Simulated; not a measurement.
**Pressure against volume in LiZr₄N₃**

The structure comes from a proposed guess, relaxed at this level; another structure or a mixture of phases may lie lower.

Theory: DFT PBE, scalar-relativistic, plane waves, PAW. Cutoff 420 eV, Γ-centred 12×12×12 mesh (8-atom cell), Gaussian smearing of 0.10 eV, no spin polarisation.

```xyz
8
Lattice="1.6250 0.9382 12.9966 -1.6250 0.9382 12.9966 0.0000 -1.8764 12.9966" Properties=species:S:1:pos:R:3 pbc="T T T"
Li    0.0000    0.0000    0.0000
Zr    0.0000    0.0000   15.5799
Zr    0.0000    0.0000    5.1341
Zr    0.0000    0.0000   33.8557
Zr    0.0000    0.0000   23.4098
N     0.0000    0.0000   29.8416
N     0.0000    0.0000   19.4949
N     0.0000    0.0000    9.1482
```

The cell was set to several volumes, with shape and atoms relaxed at each where symmetry leaves them free. Pressure is positive in compression, and energies count from the lowest row. No row has a gap on its mesh.

```
row  V (Å³/atom)  P (GPa)  ΔE (meV/atom)
  1       13.078    13.07           65.7
  2       13.524     9.04           35.3
  3       13.970        ?              ?
  4       14.416     2.75            3.6
  5       14.861     0.00            0.0
  6       15.307    -2.41            3.6
  7       15.753    -4.47           13.4
```

Task: Find B = −V·ΔP/ΔV from rows 4 and 6 and from rows 1 and 2, and from the two its slope B′ and its value B0 at zero pressure.

Result: Rows 4 and 6 give −(14.416 + 15.307)/2 × (-2.41 − (2.75))/(15.307 − 14.416) = 86.1 GPa at a mean pressure of 0.17 GPa. Rows 1 and 2 give −(13.078 + 13.524)/2 × (9.04 − (13.07))/(13.524 − 13.078) = 120.2 GPa at a mean pressure of 11.05 GPa. So B′ = (120.2 − 86.1)/(11.05 − (0.17)) = 3.13 and B0 = 86.1 − 3.13 × (0.17) = 85.6 GPa. A third-order Birch–Murnaghan fit to all the energies gives B0 = 84.6 GPa and B′ = 2.9.

Task: Estimate the pressure and energy of row 3.

Result: From row 5, V0 = 14.861 × (1 + (0.00)/85.6) = 14.861 Å³/atom. Murnaghan's form P = (B0/B′)·[(V0/V)^B′ − 1] gives (85.6/3.13) × [(14.861/13.970)^3.13 − 1] = 5.84 GPa; the computed pressure is 5.74 GPa, so the estimate is off by +0.10 GPa. The work of compression from row 4, with the mean of the two pressures, gives ΔE = 3.6 + (5.84 + 2.75)/2 × (14.416 − 13.970)/160.2 × 1000 = 15.6 meV/atom (1 eV/Å³ = 160.2 GPa); the computed value is 15.1 meV/atom.

All volumes keep the k mesh of the relaxed cell. A later test with randomly moved atoms came back to the same energy, though modes that don't fit the test's cell weren't probed.

Wall time of the runs with 8 atoms in the input, where recorded: PBE cell relaxation (2 runs), 25 s to 2.7 min each; PBE fixed-volume relaxation (6 runs), 2.9 to 3.6 min each. They ran on one thread of Intel Xeon 6975P-C (Granite Rapids). Launch command: `dft run input.yaml --threads 1 --pin off --max-ram 2560MiB --backend cpu --events-out ev --progress --plain --runs-dir out`. This isn't a like-for-like benchmark. The hosts were shared, so the times are rough. The program was a development build.
